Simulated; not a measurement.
Elements on the sites of an ideal zinc blende lattice, at a guessed lattice constant:

```
Si Zn Se Ag Sn Te
1.0
     3.03224    3.03224    6.06449
    -3.03224   -3.03224    6.06449
     9.09673   -6.06449    3.03224
Si Zn Se Ag Sn Te
1 4 4 4 1 6
Direct
  0.20000 0.00000 0.60000
  0.10000 0.50000 0.80000
  0.80000 0.00000 0.40000
  0.50000 0.50000 0.00000
  0.90000 0.50000 0.20000
  0.97500 0.87500 0.80000
  0.67500 0.37500 0.40000
  0.07500 0.37500 0.60000
  0.87500 0.37500 0.00000
  0.00000 0.00000 0.00000
  0.40000 0.00000 0.20000
  0.30000 0.50000 0.40000
  0.70000 0.50000 0.60000
  0.60000 0.00000 0.80000
  0.57500 0.87500 0.60000
  0.47500 0.37500 0.80000
  0.37500 0.87500 0.00000
  0.77500 0.87500 0.20000
  0.17500 0.87500 0.40000
  0.27500 0.37500 0.20000
```

Cell and atoms were relaxed without symmetry on coarser meshes and computed once more. All numbers below come from DFT PBE, scalar-relativistic, plane waves, PAW.

Cutoff 420 eV; k points 5×5×3 on the computed 20-atom cell (Γ-centred); Gaussian smearing, width 0.10 eV; no spin polarisation.

The relaxation ran on 2×2×2 (shifted) and then 3×3×2 k points with a smearing of 0.1 eV, from sites shaken by 0.02 Å.

Question: What does the relaxation give?

Answer: A volume of 29.48 Å³/atom and no gap on the mesh. It lies 0.28 eV/atom below the elements' standard states (static lattices, no corrections for gases). The atoms leave their sites by 0.27 Å (root mean square) and 0.77 Å at most, and the cell stretches by up to 2.3 % at fixed volume.

```
Si Zn Se Ag Sn Te
1.0
     3.13399    3.07958    6.01375
    -3.17354   -3.17556    6.08244
     9.35920   -6.18735    3.04268
Si Zn Se Ag Sn Te
1 4 4 4 1 6
Direct
  0.17362 0.01986 0.60714
  0.10343 0.39826 0.81516
  0.80128 0.04768 0.37746
  0.50767 0.49261 0.01190
  0.90290 0.50456 0.20009
  0.00120 0.88134 0.78077
  0.69307 0.38018 0.38205
  0.08168 0.34098 0.61569
  0.85672 0.40424 0.00746
  0.98930 0.03903 0.98780
  0.40029 0.00157 0.20876
  0.30899 0.49326 0.41053
  0.70902 0.48629 0.58215
  0.61183 0.99866 0.79563
  0.55716 0.88693 0.58086
  0.46771 0.39001 0.80462
  0.36856 0.86360 0.00121
  0.79502 0.87325 0.19583
  0.15116 0.88140 0.42326
  0.26959 0.38339 0.20312
```

Spin-orbit coupling is left out, which matters for the bands of heavy elements.

Cost: 2 runs of about 54 core-minutes in all (earlier runs that led there not counted), on Arm Neoverse N1 (shared hosts).